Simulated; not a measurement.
Method: DFT PBE, scalar-relativistic, plane waves, PAW. All cells share a 420 eV cutoff and Γ-centred k meshes spaced at most about 0.3 Å⁻¹ (about 0.25 or finer for metals, 2π included). No spin polarisation in the final relaxations.

Temperature and zero-point effects are left out.

Compare these two cells of Zr₂S, each relaxed at this level.

A.

Space group P6/mmm (No. 191). a = 3.246 Å, b = 3.246 Å, c = 7.806 Å, α = 90.00°, β = 90.00°, γ = 120.00°
```
atom  site  symmetry       x       y       z
  Zr    2e       6mm  0.0000  0.0000  0.6989
   S    1a     6/mmm  0.0000  0.0000  0.0000
```

B.

Space group Pn-3m:1 (No. 224). a = 5.476 Å, b = 5.476 Å, c = 5.476 Å, α = 90.00°, β = 90.00°, γ = 90.00°
| atom | site | symmetry | x | y | z |
| --- | --- | --- | --- | --- | --- |
| Zr | 4c | .-3m | 0.2500 | 0.2500 | 0.7500 |
| S | 2a | -43m | 0.0000 | 0.0000 | 0.0000 |

Question: Which form is favoured at zero pressure, and by what margin per atom?

Answer: B is lower, by 34 meV/atom. A has space group P6/mmm (No. 191), 23.7 Å³/atom and no gap on its mesh; B has the cuprite type, space group Pn-3m (No. 224), 27.4 Å³/atom and no gap. Counting S atoms around Zr (those within 1.25 times the shortest such distance or 1.15 times the sum of covalent radii, 1.27 where that leaves under three), A has Zr 1 and B has Zr 2. The lower one is the more open, so pressure narrows the difference. Both come from invented guesses. A third cell relaxed alike, in P-3m1, lies 1.08 eV/atom below the lower of the two.

A magnetic state wasn't ruled out in cells without spin, among them Pn-3m. Cells relaxed within their symmetry can be saddle points.

The cuprite-type cell wins only narrowly, probably because two bonding contributions nearly cancel. It gives each S four Zr neighbours in a tetrahedron and each Zr two S neighbours, whereas S in the P6/mmm cell has only two, at a similar Zr–S distance. The hexagonal cell recovers much of that loss through far closer Zr–Zr contacts, where the valence d electrons that sulfur doesn't take up can form metal–metal bonds.

Neither arrangement suits zirconium. Linear coordination in cuprite fits a small, closed-shell d¹⁰ cation, not a large, electropositive early transition metal with d electrons left for bonding. That mismatch probably explains why the P-3m1 cell lies 1.08 eV/atom lower, a gap that dwarfs the 34 meV/atom between the two forms. The preference for B is therefore a ranking of two high-energy arrangements and says little about which structure Zr₂S adopts. The known compound is an orthorhombic, metal-rich phase with extensive Zr–Zr bonding, which neither cell reproduces.

Time and hardware: 3 of the runs behind this (PBE cell relaxation; inputs of 3 to 6 atoms) took 47 s to 1.9 min of wall time each, on one thread of Arm Neoverse V2. Launch command: `dft run input.yaml --threads 1 --pin off --max-ram 2560MiB --backend cpu --events-out ev --progress --plain --runs-dir out`. The hosts were shared, so the times are rough. The program was a development build.
